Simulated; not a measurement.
Recipe of this trial structure of SiTe₂: random cell by space group and Wyckoff sites (P-6m2, No. 187). Its size is a rough estimate.

```
Si Te
1.0
     5.49275    0.00000    0.00000
    -2.74638    4.75686    0.00000
     0.00000    0.00000    4.71301
Si Te
1 2
Direct
  0.66667 0.33333 0.50000
  0.33333 0.66667 0.75551
  0.33333 0.66667 0.24449
```

Computed with an electronic-structure code, DFT PBE, scalar-relativistic, plane waves, PAW. Cutoff 420 eV, Gaussian smearing, Γ-centred meshes. Cell and atoms relax first on a coarse mesh and then on a finer one. In between, the cell is made exact in the group found at 0.06 Å. In metals the finer mesh still leaves noise of several meV/atom or more. The steps can't lower the symmetry of their start. No spin polarisation.

A guess keeps its type if space group and coordination stay and the shape of the cell changes little (axis ratios within about 15 %, angles within 6°); the volume may change.

Question: Does this structure survive the relaxation?

Answer: It doesn't keep its type. The symmetry stays P-6m2 (No. 187). The volume per atom shrinks by 25.9 %, from 41.0 to 30.4 Å³. The shortest distance goes from 2.30 Å (Te–Te) to 2.91 Å (Si–Te). The ratio c/a of the conventional cell changes by a factor of 1.82. Counting neighbours within 15 % of an atom's shortest distance, the start has Si 6, Te 2 and the end Si 6, Te 4. In detail, at the end Si is surrounded by 6 Te at 2.91 Å; Te is surrounded by 3 Si at 2.91 Å, 1 Te at 2.95 Å and 1 Te at 3.42 Å.

```cif
data_structure
_symmetry_space_group_name_H-M 'P-6m2'
_symmetry_Int_Tables_number 187
_cell_length_a 4.0677
_cell_length_b 4.0677
_cell_length_c 6.3666
_cell_angle_alpha 90.000
_cell_angle_beta 90.000
_cell_angle_gamma 120.000
_cell_volume 91.23
loop_
_atom_site_label
_atom_site_type_symbol
_atom_site_symmetry_multiplicity
_atom_site_Wyckoff_symbol
_atom_site_fract_x
_atom_site_fract_y
_atom_site_fract_z
_atom_site_occupancy
Si1 Si 1 f 0.66667 0.33333 0.50000 1
Te1 Te 2 h 0.33333 0.66667 0.76863 1
```

The last run used a 12×12×8 mesh (in the run's order of axes) for its 3-atom cell and Gaussian smearing of 0.10 eV. Spin–orbit coupling, which can matter for Te, is left out. Symmetry constrained the relaxation, so the result can be a saddle point.

Wall time of the runs with 3 atoms in the input, where recorded: PBE single point, 4.2 s; PBE cell relaxation (2 runs), 60 to 80 s each. They ran on one thread of AMD EPYC 7B13 (Zen 3). Launch command: `dft run input.yaml --threads 1 --pin off --max-ram 2560MiB --backend cpu --events-out ev --progress --plain --runs-dir out`. This isn't a like-for-like benchmark. The hosts were shared with other jobs. The program was a development build.
